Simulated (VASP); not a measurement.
# BaCu (Fm-3m) in VASP: a run that goes wrong, beside a sound one

A flawed run on BaCu and a sound one for comparison.

Everything below comes from runs of VASP 6.6.1. Logs are shortened: lines on timing, memory, paths and dates and some standing lists are left out, and cuts for length are marked.

**1. Starting point**

Symmetry: Fm-3m, No. 225, cubic system. Conventional cell: a = 5.975 Å, b = 5.975 Å, c = 5.975 Å, α = 90.00°, β = 90.00°, γ = 90.00°. Ba (site symmetry m-3m) is surrounded by 6 Cu at 2.99 Å. Cu (site symmetry m-3m) is surrounded by 6 Ba at 2.99 Å.

The cell was built by a generator and needn't be a form met in nature.

**2. A run with an altered input**

INCAR reads:

```
SYSTEM = BaCu
PREC     = Accurate       ! precision mode
ENCUT    = 520            ! plane-wave cutoff, eV
EDIFF    = 1E-7           ! SCF threshold, eV
ISMEAR   = -1             ! smearing method
SIGMA    = 0.05           ! smearing width, eV
LREAL    = .FALSE.        ! projectors in reciprocal space
LASPH    = .TRUE.         ! aspherical terms in the spheres
NELM     = 74             ! most SCF steps
ALGO     = Normal         ! electronic algorithm
ISIF     = 2              ! what is computed and relaxed
LWAVE    = .FALSE.        ! write WAVECAR
LCHARG   = .TRUE.         ! write CHGCAR
LMAXMIX  = 4              ! l up to which the mixer works
GGA      = QQ             ! functional
```

KPOINTS reads:

```
regular mesh
0
G
  8 8 8
  0 0 0
```

POSCAR reads:

```
BaCu
1.0
    0.0000000000      2.9875659200      2.9875659200
    2.9875659200      0.0000000000      2.9875659200
    2.9875659200      2.9875659200      0.0000000000
Ba Cu
1 1
Direct
    0.0000000000      0.0000000000      0.0000000000
    0.5000000000      0.5000000000      0.5000000000
```

Potentials or basis: VASP PAW PBE potentials, release 64 (Ba_sv, Cu).

On the command line:

```sh
$ cat potpaw_PBE.64/Ba_sv/POTCAR potpaw_PBE.64/Cu/POTCAR > POTCAR
$ mpirun -np 1 vasp_std > vasp.out
```

OUTCAR:

```text
SYSTEM = BaCu
   PREC = Accurate
   ENCUT = 520
   EDIFF = 1E-7
   ISMEAR = -1
   LREAL = .FALSE.
   LASPH = .TRUE.
   NELM = 74
   ISIF = 2
   GGA = QQ
```

On the terminal:

```text
POSCAR found type information on POSCAR BaCu
 POSCAR found :  2 types and       2 ions
[... 16 lines left out ...]

1
```

stdout:

```text
POSCAR found type information on POSCAR BaCu
 POSCAR found :  2 types and       2 ions
 scaLAPACK will be used
 -----------------------------------------------------------------------------
|                                                                             |
|     EEEEEEE  RRRRRR   RRRRRR   OOOOOOO  RRRRRR      ###     ###     ###     |
|     E        R     R  R     R  O     O  R     R     ###     ###     ###     |
|     E        R     R  R     R  O     O  R     R     ###     ###     ###     |
|     EEEEE    RRRRRR   RRRRRR   O     O  RRRRRR       #       #       #      |
|     E        R   R    R   R    O     O  R   R                               |
|     E        R    R   R    R   O     O  R    R      ###     ###     ###     |
|     EEEEEEE  R     R  R     R  OOOOOOO  R     R     ###     ###     ###     |
|                                                                             |
|     Error: One of the selected functionals does not exist.                  |
|                                                                             |
|       ---->  I REFUSE TO CONTINUE WITH THIS SICK JOB ... BYE!!! <----       |
|                                                                             |
 -----------------------------------------------------------------------------

1
```

Wall time 0.4 s (1 thread of Intel Xeon Platinum 8259CL at 2.50GHz (Skylake/Cascade Lake), shared host).

The input was rejected before any iteration. What is wrong with the input: unknown functional word (GGA = QQ; METAGGA = left out).

**3. Density of states, PBEsol**

POSCAR is that of step 2.

INCAR.step1 reads:

```
SYSTEM = BaCu
  ALGO = Normal
  EDIFF = 1E-7
  ENCUT = 520
  GGA = PS
  ISIF = 2
  ISMEAR = -1
  LASPH = .True.
  LCHARG = .True.
  LMAXMIX = 4
  LREAL = .False.
  LWAVE = .False.
  NELM = 80
  PREC = Accurate
  SIGMA = 0.05
```

KPOINTS.step1 reads:

```
k-points
0
Gamma
  8 8 8
  0 0 0
```

INCAR.step2 reads:

```
SYSTEM = BaCu
  ALGO = Normal
  EDIFF = 1E-7
  ENCUT = 520
  GGA = PS
  ICHARG = 11
  ISIF = 2
  ISMEAR = -5
  LASPH = .True.
  LCHARG = .False.
  LMAXMIX = 4
  LORBIT = 10
  LREAL = .False.
  LWAVE = .False.
  NEDOS = 2001
  NELM = 80
  PREC = Accurate
  SIGMA = 0.05
```

KPOINTS.step2 reads:

```
k-points
0
Gamma
  12 12 12
  0 0 0
```

Potentials or basis: VASP PAW PBE potentials, release 64 (Ba_sv, Cu).

On the command line:

```sh
$ cat potpaw_PBE.64/Ba_sv/POTCAR potpaw_PBE.64/Cu/POTCAR > POTCAR
$ cp INCAR.step1 INCAR
$ cp KPOINTS.step1 KPOINTS
$ mpirun -np 1 vasp_std > vasp.out
$ cp INCAR.step2 INCAR
$ cp KPOINTS.step2 KPOINTS
$ mpirun -np 1 vasp_std > vasp.out
```

Run time: 37 s. Hardware: 1 thread of Intel Xeon Platinum 8259CL at 2.50GHz (Skylake/Cascade Lake), shared host; peak memory 0.21 GiB.

Results (log left out):

```yaml
Valence_electrons_inside_the_program's_atomic_spheres: Ba 8.10; Cu 10.01
```

Levels at points of the mesh, in eV from the Fermi level:
```
           k point  band 8  band 9  band 10  band 11  band 12  band 13
(0.00, 0.00, 0.00)   -3.55   -3.55    -3.55     2.57     2.57     2.57
(0.50, 0.00, 0.00)   -3.12   -3.12    -1.89    -0.80     0.54     0.54
(0.50, 0.50, 0.00)   -3.32   -3.20    -3.20     0.62     1.80     4.33
```

States per cell in windows of 1 eV (zero at the Fermi level; states under -8 eV left out):
| from (eV) | total | Cu2_d | Ba1_d | Cu2_p | Cu2_s | Ba1_p | Ba1_s |
| --- | --- | --- | --- | --- | --- | --- | --- |
| -8.0 | 0.00 | 0.00 | 0.00 | 0.00 | 0.00 | 0.00 | 0.00 |
| -7.0 | 0.00 | 0.00 | 0.00 | 0.00 | 0.00 | 0.00 | 0.00 |
| -6.0 | 0.00 | 0.00 | 0.00 | 0.00 | 0.00 | 0.00 | 0.00 |
| -5.0 | 0.09 | 0.01 | 0.00 | 0.00 | 0.02 | 0.00 | 0.01 |
| -4.0 | 10.61 | 9.19 | 0.18 | 0.01 | 0.15 | 0.06 | 0.04 |
| -3.0 | 1.35 | 0.24 | 0.12 | 0.02 | 0.34 | 0.09 | 0.03 |
| -2.0 | 0.36 | 0.02 | 0.04 | 0.01 | 0.08 | 0.03 | 0.01 |
| -1.0 | 0.91 | 0.03 | 0.17 | 0.08 | 0.05 | 0.04 | 0.03 |
| 0.0 | 2.19 | 0.15 | 0.56 | 0.19 | 0.03 | 0.10 | 0.02 |
| 1.0 | 2.07 | 0.09 | 0.61 | 0.25 | 0.01 | 0.08 | 0.01 |
| 2.0 | 0.79 | 0.04 | 0.27 | 0.09 | 0.00 | 0.02 | 0.00 |
| 3.0 | 0.84 | 0.04 | 0.32 | 0.07 | 0.01 | 0.02 | 0.00 |
| 4.0 | 1.08 | 0.03 | 0.40 | 0.09 | 0.01 | 0.03 | 0.02 |
| 5.0 | 0.03 | 0.00 | 0.01 | 0.00 | 0.00 | 0.00 | 0.00 |
| 6.0 | 0.00 | 0.00 | 0.00 | 0.00 | 0.00 | 0.00 | 0.00 |
